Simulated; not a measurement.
All numbers below come from an electronic-structure code, DFT PBE, scalar-relativistic, plane waves, PAW. Settings: cutoff 420 eV, Γ-centred meshes spaced at most about 0.3 Å⁻¹, and about 0.25 Å⁻¹ or finer for metals (2π included), Gaussian smearing. No spin polarisation.

Temperature and zero-point effects are left out.

Compare these two cells of MgCd3O, each relaxed at this level.

A.

```
CELL_PARAMETERS angstrom
4.10099 0.00000 0.00000
0.00000 4.10099 0.00000
0.00000 0.00000 7.60692
ATOMIC_POSITIONS crystal
Mg 0.50000 0.50000 0.62274
Cd 0.50000 0.00000 0.90901
Cd 0.00000 0.50000 0.90901
Cd 0.50000 0.50000 0.25627
O 0.00000 0.00000 0.06972
```

B.

```
CELL_PARAMETERS angstrom
4.70116 0.00000 0.00000
0.00000 4.70116 0.00000
0.00000 0.00000 4.70116
ATOMIC_POSITIONS crystal
Mg 0.00000 0.00000 0.00000
Cd 0.00000 0.50000 0.50000
Cd 0.50000 0.00000 0.50000
Cd 0.50000 0.50000 0.00000
O 0.50000 0.50000 0.50000
```

Question: Which is lower in energy, and by how much?

Answer: B is lower, by 77 meV/atom. A has space group P4mm (No. 99), 25.6 Å³/atom and no gap on its mesh; B has the antiperovskite type, space group Pm-3m (No. 221), 20.8 Å³/atom and no gap. Counting Cd or Mg atoms around O (for each partner element, those within 1.25 times its shortest distance or 1.15 times the sum of covalent radii, where it is the nearest in units of that sum or under 1.3), A has O 4 and B has O 6. The denser one is the lower, and pressure would at first widen the difference. Both come from invented guesses. The lowest form computed isn't among them: it has space group P4mm (No. 99), 20.5 Å³/atom and lies 83 meV/atom below the best shown.

Cells relaxed within their symmetry can be saddle points. Some candidate types were left out of the draw beforehand, so a known form may be missing.
